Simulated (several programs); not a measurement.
**What each method gives for LaAs (rocksalt)**

LaAs (rocksalt), relaxed with r2SCAN in the unnamed code, was computed with several methods. Space group Fm-3m (No. 225), cubic; conventional cell a = 6.204 Å, 29.85 Å³ an atom. La is surrounded by 6 As at 3.10 Å; As is surrounded by 6 La at 3.10 Å. Calculated for a static, non-magnetic cell.

```
La As
1.0
     0.00000    3.10203    3.10203
     3.10203    0.00000    3.10203
     3.10203    3.10203    0.00000
La As
1 1
Direct
  0.00000 0.00000 0.00000
  0.50000 0.50000 0.50000
```

Gaps and times are for a single point on this cell; volume and bulk modulus come from each method's own relaxation or energy curve at fixed shape. Times are rough, from shared hosts (Arm Neoverse N1; Arm Neoverse V1). Each method has its own mesh and cell size. PM6 (MOPAC), PM7 (MOPAC), GFN1-xTB (tblite), GFN2-xTB (tblite) treat a cluster of cells at its zone centre, which samples few k points: where these miss a band edge, the gap comes out too large for that reason alone. Gaps from k meshes are read at a limited set of points (mesh, symmetry points, PBE's band edges), so each method's own least gap may be somewhat smaller. xTB and the PM methods were fitted mostly to molecules, and can miss a solid's gap by electronvolts. Times of the plane-wave ladder aren't listed, since it ran on unlike processors and cards. d marks a direct gap, i an indirect one (no mark: not told apart), a dash a value that wasn't computed or didn't pass its checks.

| method | kind | gap (eV) | own volume (Å³/atom) | bulk modulus (GPa) | atoms computed | processor time |
| --- | --- | --- | --- | --- | --- | --- |
| PBEsol | semilocal | – | 28.57 | – | 2 | – |
| light PBE (260 eV and a coarse mesh) | light plane-wave | overlap 0.20 | – | – | 2 | 0.88 s |
| PBE | semilocal | overlap 0.17 | 29.75 | 66 | 2 | – |
| LDA | semilocal | overlap 0.21 | 27.93 | – | 2 | – |
| r2SCAN | semilocal | 0.08 i | 29.85 | 69 | 2 | – |
| GFN1-xTB (tblite) | tight binding | 0 | – | – | cluster | – |
| GFN2-xTB (tblite) | tight binding | 0.04 | – | – | cluster | – |
| PBE+SOC | semilocal | overlap 0.26 | – | – | 2 | – |
| PM7 (MOPAC) | semi-empirical | 5.32 | – | – | cluster | – |
| PBE0 | hybrid | 0.59 i | – | – | 2 | – |
| PM6 (MOPAC) | semi-empirical | 2.40 | – | – | cluster | – |
| HSE06 | hybrid | 0.03 i | – | – | 2 | – |

Volumes against r2SCAN's: PBEsol -4.3 %, PBE -0.3 %, LDA -6.4 %.

Runs without a result: PBE/single zeta (GPAW) (single point).

With PBE the bands overlap or touch, or nearly. Semilocal functionals can close a real gap, so this doesn't show a metal; small gaps of other methods may in turn close between the points read or with spin-orbit coupling, and the solid may be a semimetal.

Only the rows marked +SOC include spin-orbit coupling.
